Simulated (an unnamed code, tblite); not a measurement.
SnGeH$_{2}$: GFN2-xTB, run from Python

These are simulated results from tblite 0.8.0, not measurements. The cell was built from a prototype and was relaxed with r2SCAN in plane waves (unnamed code). It may be hypothetical. It is a single sheet, repeated along a and b, with vacuum along c. All runs are without spin polarisation.

The sheet's in-plane cell has a = 4.340 Å, b = 4.340 Å (γ = 120.0°), and its outermost atoms lie 4.04 Å apart along the normal. Around Ge lie 1 H at 1.54 Å and 3 Sn at 2.62 Å; around Sn lie 1 H at 1.72 Å and 3 Ge at 2.62 Å; around H lie 1 Ge at 1.54 Å; around H lie 1 Sn at 1.72 Å.

tblite solves periodic systems at the zone centre alone, so the script builds a cluster of 3×3×1 conventional cells (36 atoms), which folds in a coarse mesh of k points.

The script, run.py:

```python
import json
from ase import Atoms
from ase.build import make_supercell
from ase.units import Bohr, GPa, Hartree
from tblite.interface import Calculator

atoms = Atoms(['Ge', 'Sn', 'H', 'H'],
              cell=[[4.34041048, 0.0, 0.0], [-2.17020524, 3.75890574, 0.0], [0.0, 0.0, 31.86626666]],
              scaled_positions=[[0.333333333, 0.666666667, 0.326028894], [0.666666667, 0.333333333, 0.301578614], [0.333333333, 0.666666667, 0.37424244], [0.666666667, 0.333333333, 0.247574731]],
              pbc=True)
cluster = make_supercell(atoms, [[3, 0, 0], [0, 3, 0], [0, 0, 1]])
calc = Calculator('GFN2-xTB', cluster.numbers, cluster.positions / Bohr, lattice=cluster.cell[:] / Bohr, periodic=cluster.pbc)
calc.set('temperature', 0.02 / Hartree)
calc.set('max-iter', 150)
res = calc.singlepoint()
levels = res.get('orbital-energies') * Hartree
nv = round(res.get('orbital-occupations').sum() / 2)
cells = len(cluster) // len(atoms)
out = {'energy_per_cell': res.get('energy') * Hartree / cells, 'homo': levels[nv - 1], 'lumo': levels[nv],
       'stress': (-res.get('virial') * Hartree / cluster.get_volume() / GPa).tolist(), 'charges': res.get('charges')[:len(atoms)].tolist(), 'electrons': 2 * nv / cells}
json.dump(out, open('results.json', 'w'))
for key, value in out.items():
    print(key, value)
```

Command: `python run.py`.

The log:

```
------------------------------------------------------------
  cycle        total energy    energy error   density error
------------------------------------------------------------
      1     -45.07135099295  -4.5177364E+01   9.7058417E-01
      2     -41.65245327780   3.4188977E+00   6.0179988E-01
      3     -35.78186929619   5.8705840E+00   1.2665968E+00
      4     -45.13799224590  -9.3561229E+00   4.9497219E-01
      5     -45.37159153110  -2.3359929E-01   3.4653854E-01
      6     -45.55517666707  -1.8358514E-01   2.6657580E-01
      7     -45.88000003880  -3.2482337E-01   3.0812090E-02
      8     -45.88038251963  -3.8248084E-04   2.6700427E-02
      9     -45.88126620618  -8.8368655E-04   7.6059348E-03
     10     -45.88138634939  -1.2014320E-04   5.0973593E-03
     11     -45.88148952138  -1.0317199E-04   1.1201678E-03
     12     -45.88149103219  -1.5108065E-06   7.3042141E-04
     13     -45.88149372854  -2.6963546E-06   3.1848848E-04
     14     -45.88149427464  -5.4609471E-07   1.5900256E-04
     15     -45.88149429471  -2.0078453E-08   1.1528127E-04
     16     -45.88149432099  -2.6276993E-08   1.0486201E-05
------------------------------------------------------------

energy_per_cell -138.72211703814546
homo -9.860144018803416
lumo -9.860143957246288
stress [[0.4187277500861853, 5.681799452630571e-09, -1.1783983522949953e-07], [5.68179946102769e-09, 0.4187277588335743, 6.712989606056377e-08], [-1.1783983522835407e-07, 6.712989604885249e-08, -0.3716173474665743]]
charges [0.112882825726936, -0.10037130292276952, -0.042721406481723845, 0.03020805099120416]
electrons 10.0
```

The cycle table is in hartree for the whole cluster, and the lines after it are in eV (the energy for one cell). The printed stress is in GPa and positive in compression, and the pressure is its mean diagonal, here averaged over the vacuum too.

GFN2-xTB gives no gap at the points read. On the same cell, plane-wave PBE (unnamed code, 12×12×1 k points and the special points) gives a gap of 0.78 eV and r2SCAN a gap of 1.06 eV; on shared hosts these took about 23 and 53 core-seconds on the 4-atom cell. Spin-orbit coupling, left out in all these runs, can cut or reorder the gap by tenths of an eV, up to about 1 eV with Pb or Bi. This method closes a gap that PBE finds, a failure in kind.

xTB was fitted mostly to molecules, and a small cluster samples few k points, so gaps, pressures and kinks along a curve can be far from a solid's.

Spin-orbit coupling is left out, which matters wherever the heavy atoms make up the band edges.
